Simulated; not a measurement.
A crystal relaxed with r2SCAN in a PAW code has space group P-4m2 (No. 115) and a = 4.151 Å, c = 5.955 Å.

| atom | site | x | y | z |
| --- | --- | --- | --- | --- |
| Zn | 1a | 0.0000 | 0.0000 | 0.0000 |
| Xx | 2g | 0.0000 | 0.5000 | 0.2262 |
| Cd | 1c | 0.5000 | 0.5000 | 0.5000 |

r2SCAN gives a direct gap of 1.30 eV at Γ. HSE06 gives a direct gap of 1.81 eV at Γ. Meshes: r2SCAN 6×6×4, HSE06 4×4×4. r2SCAN's ε∞ is 6.5 along x and y, 6.6 along z.

**Question.** Which element is Xx?
A. Te
B. O
C. Se
D. S

**Answer.** C. Xx is Se: ZnCdSe₂, ordered on the zincblende lattice (P-4m2) with 4 atoms a cell. Zn is surrounded by 4 Se at 2.47 Å; Se is surrounded by 2 Zn at 2.47 Å and 2 Cd at 2.64 Å; Cd is surrounded by 4 Se at 2.64 Å.

Values at 0 K without nuclear motion; spin polarisation is off, and the phase may be a hypothetical one.

The runs are scalar-relativistic, without spin-orbit coupling.

The meshes of the hybrids are coarse, so their gaps aren't converged to the digits shown.

Time and hardware: 7 timed runs behind this (inputs of 4 atoms) took 23 s to 6.7 min of wall time each (median 1.9 min), on 2 threads (processor not recorded). For example: r2SCAN single point, 31 s; HSE06 single point, 4 min. The times give a sense of scale, and aren't a controlled comparison. The program was a development build.
